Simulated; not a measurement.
# Trial structures of SiGe2N: starts and ends

Level of theory: DFT PBE, scalar-relativistic, plane waves, PAW. Settings: cutoff 420 eV, Γ-centred meshes spaced at most about 0.3 Å⁻¹, and about 0.25 Å⁻¹ or finer for metals (2π included), Gaussian smearing. No spin polarisation in the final relaxations.

Each guess was relaxed in cell and atoms at zero pressure, within the symmetry of its start. All energies are static (0 K, no zero-point motion). Coordination counts Ge or Si atoms around N (for each partner element, those within 1.25 times its shortest distance or 1.15 times the sum of covalent radii, where it is the nearest in units of that sum or under 1.3; the shortest distance is added where it is long for a bond).

| guess | made from | start group | V start (Å³/atom) | end group | V end (Å³/atom) | coordination at the end | gap on mesh (eV) | E over the lowest end (meV/atom) |
| --- | --- | --- | --- | --- | --- | --- | --- | --- |
| 1 | MnZnTe2 type | P-4m2 | 20.1 | P-4m2 | 17.2 | N 4 | 0 | 20 |
| 2 | CaCuO2 type | P4/mmm | 13.6 | P4/mmm | 15.3 | N 8 from 2.7 Å | 0 | 746 |
| 3 | Ti2CuNi type | Pmm2 | 17.2 | Pmm2 | 16.1 | N 4 | 0 | 0 |
| 4 | CuSnPd2 type | P4/mmm | 14.2 | P4/mmm | 14.3 | N 8 from 2.6 Å | 0 | 717 |
| 5 | Mn2SbAs type | P-6m2 | 15.8 | ? | ? | ? | ? | ? |
| 6 | random cell | P6/mmm | 17.3 | P6/mmm | 17.7 | N 2 | 0 | 406 |
| 7 | random cell | P6/mmm | 16.7 | P6/mmm | 18.3 | N 2 | 0 | 489 |

Guess 5 as it starts:

```
Si Ge N
1.0
     3.65467    0.00000    0.00000
    -1.82733    3.16504    0.00000
     0.00000    0.00000    5.45313
Si Ge N
1 2 1
Cartesian
  0.0000 0.0000 0.0000
  1.8273 1.0550 4.0095
  1.8273 1.0550 1.4437
  0.0000 2.1100 2.7266
```

**Question.** Predict the end of this guess and its energy over the lowest end.

**Answer.** It ends in space group P-6m2 (No. 187), with a = 2.998 Å, c = 7.516 Å, 14.6 Å³/atom and no gap. It lies 278 meV/atom over the lowest end, above guess 1 and below guess 6. Counting Ge or Si atoms around N, this end has N 6 and the lowest (guess 3) has N 4. The lowest (guess 3) holds Ge–Ge chains (shortest 2.49 Å); in this end the shortest Ge–Ge distance is 2.82 Å, near bonding range too.

```cif
data_structure
_symmetry_space_group_name_H-M 'P-6m2'
_symmetry_Int_Tables_number 187
_cell_length_a 2.9982
_cell_length_b 2.9982
_cell_length_c 7.5161
_cell_angle_alpha 90.000
_cell_angle_beta 90.000
_cell_angle_gamma 120.000
_cell_volume 58.51
loop_
_atom_site_label
_atom_site_type_symbol
_atom_site_symmetry_multiplicity
_atom_site_Wyckoff_symbol
_atom_site_fract_x
_atom_site_fract_y
_atom_site_fract_z
_atom_site_occupancy
Si1 Si 1 a 0.00000 0.00000 0.00000 1
Ge1 Ge 2 i 0.66667 0.33333 0.68755 1
N1 N 1 d 0.33333 0.66667 0.50000 1
```

The zero of energy is the elements' standard structures at the same level (N₂ as a molecule); no fitted shifts are applied.

**Question.** Is the lowest end bound against the elements?

**Answer.** No: its formation energy is +0.37 eV/atom. The separate elements lie lower, so it is unstable against them.

Weakly bound directions are ill-defined at this level, which has no dispersion term (P6/mmm at 17.7 Å³/atom, P6/mmm at 18.3 Å³/atom), and this can change margins and order among such cells. In Pmm2, P-4m2, P-6m2, P6/mmm at 17.7 Å³/atom, P6/mmm at 18.3 Å³/atom and others an odd number of electrons in the primitive cell allows no gap without spin; a larger cell or a magnetic state could open one. A magnetic state wasn't ruled out in cells without spin, among them Pmm2, P-4m2, P-6m2, P6/mmm at 17.7 Å³/atom, P6/mmm at 18.3 Å³/atom and others. Cells relaxed within their symmetry can be saddle points. A lower structure may well exist outside this small set. Some candidate types were left out of the draw beforehand, so a known form may be missing.

Cost: 7 of the runs behind this (PBE cell relaxation; inputs of 4 atoms) needed 30 s to 8.1 min of wall time each (median 48 s), on one thread of Intel Xeon 6975P-C (Granite Rapids). Launch command: `dft run input.yaml --threads 1 --pin off --max-ram 2560MiB --backend cpu --events-out ev --progress --plain --runs-dir out`. The hosts were shared, and the program was a development build.
